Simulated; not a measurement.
An ordered 6-atom cell of AlB₂Sb₃ on the zincblende lattice (P3m1): a relaxation of cell and atoms in a plane-wave code (r2SCAN). The starting cell comes from a relaxation with PBE.

```yaml
crystal:
  lattice:
    - [3.9232544448, 0.0, 0.0]
    - [-1.9616272224, 3.3976380148, 0.0]
    - [0.0, 0.0, 9.8979542734]
  atoms:
    - { symbol: B, position: [0.0, 0.0, -0.0136996105] }
    - { symbol: B, position: [0.6666666667, 0.3333333333, 0.6834845284] }
    - { symbol: Al, position: [0.3333333333, 0.6666666667, 0.337479025] }
    - { symbol: Sb, position: [0.6666666667, 0.3333333333, 0.9147487999] }
    - { symbol: Sb, position: [0.3333333333, 0.6666666667, 0.6096372944] }
    - { symbol: Sb, position: [0.0, 0.0, 0.2183499629] }
kpoints:
  mp_grid: { grid: [12, 12, 2] }
hamiltonian:
  xc: r2scan
scf:
  occupations: { method: fermi_dirac, width: 0.02 }
relax:
  f_tol: 0.005
  cell: {}
output:
  write_density: true
  write_potential: true
  elf: true
  volumetric_format: npy
```

The trajectory has 6 recorded frames, each with fractional positions and then forces in eV/Å along x, y and z. The last, and any step after a large change of cell, is solved on a basis re-selected at its cell; pressure is positive in compression.

Step 1: energy 0.0 meV/atom from step 1, largest force component 0.175 eV/Å, pressure -1.19 GPa; a = 3.923 Å, b = 3.923 Å, c = 9.898 Å, α = 90.00°, β = 90.00°, γ = 120.00°
```
B  0.0000 0.0000 0.9863     0.000   0.000   0.030
B  0.6667 0.3333 0.6835     0.000   0.000   0.069
Al 0.3333 0.6667 0.3375     0.000   0.000  -0.151
Sb 0.6667 0.3333 0.9147     0.000   0.000  -0.046
Sb 0.3333 0.6667 0.6096     0.000   0.000  -0.077
Sb 0.0000 0.0000 0.2183     0.000   0.000   0.175
```

Step 2: energy -0.8 meV/atom from step 1, largest force component 0.157 eV/Å, pressure +0.74 GPa; a = 3.904 Å, b = 3.904 Å, c = 9.779 Å, α = 90.00°, β = 90.00°, γ = 120.00°
```
B  0.0000 0.0000 0.9872     0.000   0.000  -0.009
B  0.6667 0.3333 0.6828     0.000   0.000  -0.029
Al 0.3333 0.6667 0.3364     0.000   0.000   0.065
Sb 0.6667 0.3333 0.9153     0.000   0.000  -0.035
Sb 0.3333 0.6667 0.6075     0.000   0.000   0.157
Sb 0.0000 0.0000 0.2207     0.000   0.000  -0.149
```

Task: Estimate where the relaxation ends.

Result:
Step 3: energy -1.5 meV/atom from step 1, largest force component 0.065 eV/Å, pressure +0.02 GPa; a = 3.911 Å, b = 3.911 Å, c = 9.818 Å, α = 90.00°, β = 90.00°, γ = 120.00°
```
B  0.0000 0.0000 0.9865     0.000   0.000   0.005
B  0.6667 0.3333 0.6830     0.000   0.000   0.037
Al 0.3333 0.6667 0.3369     0.000   0.000   0.002
Sb 0.6667 0.3333 0.9147     0.000   0.000   0.020
Sb 0.3333 0.6667 0.6093     0.000   0.000  -0.065
Sb 0.0000 0.0000 0.2195     0.000   0.000   0.001
```

Step 4: energy -1.5 meV/atom from step 1, largest force component 0.040 eV/Å, pressure -0.06 GPa; a = 3.910 Å, b = 3.910 Å, c = 9.836 Å, α = 90.00°, β = 90.00°, γ = 120.00°
```
B  0.0000 0.0000 0.9868     0.000   0.000  -0.004
B  0.6667 0.3333 0.6835     0.000   0.000  -0.028
Al 0.3333 0.6667 0.3367     0.000   0.000  -0.005
Sb 0.6667 0.3333 0.9150     0.000   0.000  -0.015
Sb 0.3333 0.6667 0.6086     0.000   0.000   0.040
Sb 0.0000 0.0000 0.2193     0.000   0.000   0.012
```

Step 5: energy -1.6 meV/atom from step 1, largest force component 0.001 eV/Å, pressure 0.00 GPa; a = 3.910 Å, b = 3.910 Å, c = 9.825 Å, α = 90.00°, β = 90.00°, γ = 120.00°
```
B  0.0000 0.0000 0.9867     0.000   0.000   0.000
B  0.6667 0.3333 0.6833     0.000   0.000   0.000
Al 0.3333 0.6667 0.3368     0.000   0.000  -0.001
Sb 0.6667 0.3333 0.9149     0.000   0.000   0.000
Sb 0.3333 0.6667 0.6088     0.000   0.000   0.001
Sb 0.0000 0.0000 0.2195     0.000   0.000   0.000
```

Step 6: energy -1.6 meV/atom from step 1, largest force component 0.001 eV/Å, pressure 0.00 GPa; a = 3.910 Å, b = 3.910 Å, c = 9.825 Å, α = 90.00°, β = 90.00°, γ = 120.00°
```
B  0.0000 0.0000 0.9867     0.000   0.000   0.000
B  0.6667 0.3333 0.6833     0.000   0.000   0.000
Al 0.3333 0.6667 0.3368     0.000   0.000  -0.001
Sb 0.6667 0.3333 0.9149     0.000   0.000   0.000
Sb 0.3333 0.6667 0.6088     0.000   0.000   0.001
Sb 0.0000 0.0000 0.2195     0.000   0.000   0.000
```

In 5 steps the volume changed by -1.4 %; between the first SCF and the last, each on a basis chosen for its cell, the energy fell by 1.6 meV an atom. Final cell: it is trigonal, P3m1 (No. 156); conventional cell a = 3.910 Å, c = 9.825 Å, 21.69 Å³ an atom. Around B lie 4 Sb at 2.29–2.37 Å; around B lie 4 Sb at 2.28–2.37 Å; around Al lie 4 Sb at 2.53–2.67 Å; around Sb lie 4 B at 2.28–2.37 Å; around Sb lie 3 B at 2.37 Å and 1 Al at 2.67 Å; around Sb lie 1 B at 2.29 Å and 3 Al at 2.53 Å.

Run as `dft run input.yaml --threads 4 --pin off --max-ram 6451MiB --backend cpu --events-out ev --progress --plain --runs-dir out`.

Task: What wall time did it need on 4 threads of AMD EPYC (Zen 3) (shared host), load about 0.9 per core, and how much host memory at the peak?

Result: About 65 s, with a peak of 0.77 GiB.

These are computed values for a spin-unpolarised cell that may be hypothetical; none is a measurement.
